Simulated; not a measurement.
## Relaxing an invented Ga₃BAs₄ structure

All numbers below come from an electronic-structure code, DFT PBE, scalar-relativistic, plane waves, PAW. Cutoff 420 eV, Gaussian smearing, Γ-centred meshes. Cell and atoms relax first on a coarse mesh, the cell is then made exact in the group found at 0.06 to 0.08 Å, and last on a converged mesh; the steps can't lower the symmetry of their start. No spin polarisation.

This trial cell of Ga₃BAs₄ was written down by chemical analogy (P-43m, No. 215). Its size is a guess.

```cif
data_structure
_symmetry_space_group_name_H-M 'P 1'
_symmetry_Int_Tables_number 1
_cell_length_a 5.3300
_cell_length_b 5.3300
_cell_length_c 5.3300
_cell_angle_alpha 90.000
_cell_angle_beta 90.000
_cell_angle_gamma 90.000
_cell_volume 151.42
loop_
_atom_site_label
_atom_site_type_symbol
_atom_site_fract_x
_atom_site_fract_y
_atom_site_fract_z
_atom_site_occupancy
Ga1 Ga 0.00000 0.50000 0.50000 1
Ga2 Ga 0.50000 0.00000 0.50000 1
Ga3 Ga 0.50000 0.50000 0.00000 1
B1 B 0.00000 0.00000 0.00000 1
As1 As 0.77000 0.77000 0.23000 1
As2 As 0.77000 0.23000 0.77000 1
As3 As 0.23000 0.77000 0.77000 1
As4 As 0.23000 0.23000 0.23000 1
```

The zero of energy is the elements' standard structures at the same level; no fitted shifts are applied.

**Question.** Describe the relaxed structure.

**Answer.** The symmetry stays P-43m (No. 215). The volume per atom grows by 10.6 %, from 18.9 to 20.9 Å³. The shortest distance goes from 2.12 Å (B–As) to 2.17 Å (B–As). Conventional cell: a = 5.511 Å. Ga has 4 As at 2.47 Å; B has 4 As at 2.17 Å; around As lie 1 B at 2.17 Å and 3 Ga at 2.47 Å.

```yaml
crystal:
  lattice:
    - [5.51124, 0.00000, 0.00000]
    - [0.00000, 5.51124, 0.00000]
    - [0.00000, 0.00000, 5.51124]
  atoms:
    - { symbol: Ga, position: [0.00000, 0.50000, 0.50000] }
    - { symbol: Ga, position: [0.50000, 0.00000, 0.50000] }
    - { symbol: Ga, position: [0.50000, 0.50000, 0.00000] }
    - { symbol: B, position: [0.00000, 0.00000, 0.00000] }
    - { symbol: As, position: [0.77241, 0.77241, 0.22759] }
    - { symbol: As, position: [0.77241, 0.22759, 0.77241] }
    - { symbol: As, position: [0.22759, 0.77241, 0.77241] }
    - { symbol: As, position: [0.22759, 0.22759, 0.22759] }
```

**Question.** Give its energy and gap.

**Answer.** The formation energy is −0.156 eV/atom and the gap on the 8×8×8 mesh of the 8-atom cell is 0.54 eV.

The last run used Gaussian smearing of 0.02 eV. Kohn–Sham gaps at this level usually fall short of measured ones. The reference form of As is held partly by dispersion forces, which this level lacks. A later test with randomly moved atoms came back to the same energy, though modes that don't fit the test's cell weren't probed. Another cell of the same search, in Pmn2_1, lies 44 meV/atom lower, so this cell isn't the stable form at this level.

Run times: 3 of the runs behind this (PBE cell relaxation; inputs of 8 to 16 atoms) needed 9.9 s to 13 min of wall time each, on one thread of Intel Xeon 6975P-C (Granite Rapids). Launch command: `dft run input.yaml --threads 1 --pin off --max-ram 2560MiB --backend cpu --events-out ev --progress --plain --runs-dir out`. The hosts were shared, and the program was a development build.
